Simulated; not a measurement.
Input and command of a plane-wave DFT calculation:

```yaml
crystal:
  lattice:
    - [4.9944941914, 0.0, 0.0]
    - [0.0, 4.9944941914, 0.0]
    - [0.0, 0.0, 4.9944941914]
  atoms:
    - { symbol: Zr, position: [0.0, 0.0, 0.0] }
    - { symbol: S, position: [0.5, 0.0, 0.0] }
    - { symbol: S, position: [0.0, 0.5, 0.0] }
    - { symbol: S, position: [0.0, 0.0, 0.5] }
basis:
  ecutwfc: 500
kpoints:
  mp_grid: { grid: [10, 10, 10] }
hamiltonian:
  xc: r2scan
scf:
  occupations: { method: gaussian, width: 0.1 }
output:
  forces: true
  stress: true
  eigenvalues: true
relax:
  adjacent_minimum: "off"
  f_tol: 0.01
  max_steps: 80
  cell: { stress_tol: 0.05 }
```

```bash
dft run input.yaml --threads 1 --pin off --max-ram 3072MiB --backend cpu --events-out ev --progress --plain --runs-dir out
```

Processor: Arm Neoverse V1, 1 thread, on a host shared with other jobs.

Question: Estimate time, memory and problem size.

Answer: About 43 s on 1 thread of Arm Neoverse V1 (shared host), peak memory 0.7 GiB. It solves 19 bands at 56 k points (the mesh reduced by symmetry) with about 3119 plane waves (on the last cell), in 11 SCF iterations over 2 ionic steps.
